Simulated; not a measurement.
Forms of CaTl₂Ge₂: one energy to predict

Computed with an electronic-structure code, DFT PBE, scalar-relativistic, plane waves, PAW. Settings: cutoff 420 eV, Γ-centred meshes spaced at most about 0.3 Å⁻¹, and about 0.25 Å⁻¹ or finer for metals (2π included), Gaussian smearing. No spin polarisation.

Temperature and zero-point effects are left out. Rows are sorted by volume; energies count from the lowest form computed. Coordination counts Ge atoms around Ca and Tl (those within 1.25 times the shortest such distance or 1.15 times the sum of covalent radii; a plus sign parts nearer from farther groups; the shortest distance is added where it is long for a bond; a slash parts the counts of unlike sites).

| row | form | source | atoms | coordination | V (Å³/atom) | gap on mesh (eV) | ΔE (meV/atom) |
| --- | --- | --- | --- | --- | --- | --- | --- |
| 1 | P-3m1 | invented | 5 | Ca 6, Tl 3+1 | 27.4 | 0 | 1 |
| 2 | P6_3mc | invented | 10 | Ca 5, Tl 1+3/6 | 27.8 | 0 | ? |
| 3 | I4/mmm | invented | 5 | Ca 8, Tl 4 from 3.2 Å | 28.0 | 0 | 0 |
| 4 | I4/mmm | invented | 5 | Ca 8 from 3.7 Å, Tl 4 | 28.1 | 0 | 153 |
| 5 | P6_3/mmc | invented | 10 | Ca 6, Tl 3 | 29.8 | 0 | 64 |

The cell of row 2:

```
Ca Tl Ge
1.0
     5.09443    0.00000    0.00000
    -2.54721    4.41190    0.00000
     0.00000    0.00000   12.36388
Ca Tl Ge
2 4 4
Direct
  0.00000 0.00000 0.51900
  0.00000 0.00000 0.01900
  0.33333 0.66667 0.15895
  0.66667 0.33333 0.65895
  0.33333 0.66667 0.83712
  0.66667 0.33333 0.33712
  0.33333 0.66667 0.39548
  0.66667 0.33333 0.89548
  0.00000 0.00000 0.27377
  0.00000 0.00000 0.77377
```

Problem. How far above the lowest form does the open row lie?

Solution. 81 meV/atom, which puts it above row 5 and below row 4. Counting Ge atoms around Ca and Tl, row 2 has Ca 5, Tl 1+3/6 and the lowest form (row 3) has Ca 8, Tl 4 from 3.2 Å. The lowest form (row 3) holds Ge–Ge pairs (shortest 2.43 Å); in row 2 the shortest Ge–Ge distance is 3.30 Å.

An observed structure of this formula, if there is one, may be missing.

For metals, differences of a few meV/atom aren't resolved. These runs have no spin–orbit coupling, which can matter for Tl. The zero gap of P-3m1 may come from the functional, which often closes small gaps. Cells relaxed within their symmetry can be saddle points. Some types were kept out of the candidates beforehand, so the set may lack a known form.
